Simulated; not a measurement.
Method: DFT PBE, scalar-relativistic, plane waves, PAW, and for the lanthanide a 4f-in-core norm-conserving potential. Cutoff 660 eV, Γ-centred meshes of about 0.25 Å⁻¹ or finer for metals and 0.3 Å⁻¹ for insulators (2π included), Gaussian smearing. No spin polarisation.

A search over trial structures of PrBe₃Si gave this relaxed cell.

```yaml
crystal:
  lattice:
    - [-1.97110, 1.97110, 4.72924]
    - [1.97110, -1.97110, 4.72924]
    - [1.97110, 1.97110, -4.72924]
  atoms:
    - { symbol: Pr, position: [0.02058, 0.02058, 0.00000] }
    - { symbol: Be, position: [0.39561, 0.39561, 0.00000] }
    - { symbol: Be, position: [0.27639, 0.77639, 0.50000] }
    - { symbol: Be, position: [0.77639, 0.27639, 0.50000] }
    - { symbol: Si, position: [0.64603, 0.64603, 0.00000] }
```

Problem. Is this structure dynamically stable?

Solution. As far as tested, yes. The phonons at Γ show no imaginary mode. (Phonon run: 12×12×12 k mesh, Gaussian smearing of 0.10 eV.) After random moves of the atoms it relaxes back. Other q points weren't tested. The optical modes at Γ run from 180 to 504 cm⁻¹. Pr is surrounded by 12 Be at 3.03–3.12 Å, 4 Si at 3.03 Å, 1 Si at 3.54 Å, 1 Be at 3.55 Å and 4 Pr at 3.94 Å; Be on a site of symmetry 4mm is surrounded by 4 Be at 2.27 Å, 1 Si at 2.37 Å and 4 Pr at 3.03 Å; around Be on a site of symmetry 2mm lie 2 Be at 2.27 Å, 2 Si at 2.32 Å, 4 Be at 2.79 Å and 4 Pr at 3.04–3.12 Å; Si is surrounded by 5 Be at 2.32–2.37 Å, 4 Pr at 3.03 Å and 1 Pr at 3.54 Å.

Phonons of metals hang on the k mesh and the smearing.

The lanthanide is trivalent by construction, without f bands, f moments or other valences.

Wall times, where recorded: PBE cell relaxation (5 atoms), 3.5 min on one thread; PBE phonon run, 4.4 min on 3 threads. They ran on Arm Neoverse V1. Launch command of the longer: `dft run input.yaml --threads 3 --pin off --max-ram 8448MiB --backend cpu --events-out ev --progress --plain --runs-dir out`. The times give a sense of scale, and aren't a controlled comparison. The hosts were shared, so the times are rough. The program was a development build.
